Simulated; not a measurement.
# Al2ZnSe4: reading a single point

```xyz
7
Lattice="0.0000 5.5538 0.0000 5.5538 0.0000 0.0000 2.7769 2.7769 -5.1915" Properties=species:S:1:pos:R:3 pbc="T T T"
Al    2.7769    2.7769    0.0000
Zn    0.0000    0.0000    0.0000
Al    2.7769    5.5538   -2.5958
Se    4.3320    4.2209   -3.7691
Se    1.4440    3.9988   -1.4225
Se    6.7757    6.8868   -3.7691
Se    4.1098    1.5551   -1.4225
```

Method: PBE, no spin polarisation; PAW, plane waves to 420 eV, 5×5×5 Γ-centred mesh, fermi-dirac occupations (width 0.0961 eV), atoms fixed.

- Electronic structure: The gap is 2.35 eV, direct at the points sampled. A semilocal functional usually gives too small a gap.
- Charges: Bader charges in e: Al +2.16 to +2.20, Zn +0.74, Se -1.27. In the mean Al gives up most and Se takes most.
- Band edges: Within 0.7 eV of the edges, the states project mainly on Se p (90 %) below the gap and on Zn s (37 %), Se p (20 %) and Al p (15 %) above it.
- Formation energy: -0.76 eV an atom against the elements' usual phases (free molecules for gases, crystals otherwise, with no correction for O₂ or N₂), so it is bound against them; other compounds may still compete. Relaxing would lower it.
- Forces: The largest is on Se4 (and as large on other atoms): 1.34 eV/Å, components (-0.70, -1.13, 0.13). It makes 146° with the line to a nearest neighbour, Al1 at 2.30 Å, pointing away from it.

Origin: a known structure type with other elements, at an estimated volume, so it need not be a known compound.

The run behind this (7 atoms in its input) needed 2 min of wall time on one thread (processor not recorded). The program was a development build.
